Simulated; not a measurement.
**BeSe, a known structure type with other elements, at an estimated volume**

```
Be Se
1.0
     0.00000    2.52627    2.52627
     2.52627    0.00000    2.52627
     2.52627    2.52627    0.00000
Be Se
1 1
Cartesian
  0.0000 0.0000 0.0000
  1.2631 1.2631 1.2631
```

Method: r2SCAN, no spin polarisation; PAW, plane waves to 500 eV, 10×10×10 Γ-centred mesh, fermi-dirac occupations (width 0.1 eV), atoms fixed.

- Electronic structure: The gap is 2.98 eV, indirect (the least direct gap found is 5.50 eV).
- Charges: Bader charges in e: Be +1.64, Se -1.64. In the mean Be gives up most and Se takes most.
- Stress: The pressure is 5.8 GPa (compression positive), so with the atoms held at these fractions the cell would first expand.
- Formation energy: -0.92 eV an atom against the elements' usual phases (free molecules for gases, crystals otherwise, with no correction for O₂ or N₂), so it is bound against them; other compounds may still compete. Relaxing would lower it.

Origin: a known structure type with other elements, at an estimated volume, so it need not be a known compound.

Cost: 23 s on 1 thread of Arm Neoverse V2, with other jobs on the host, peak memory 0.41 GiB (start from a saved density). The time holds forces, stress, Bader, DOS, bands, ELF.
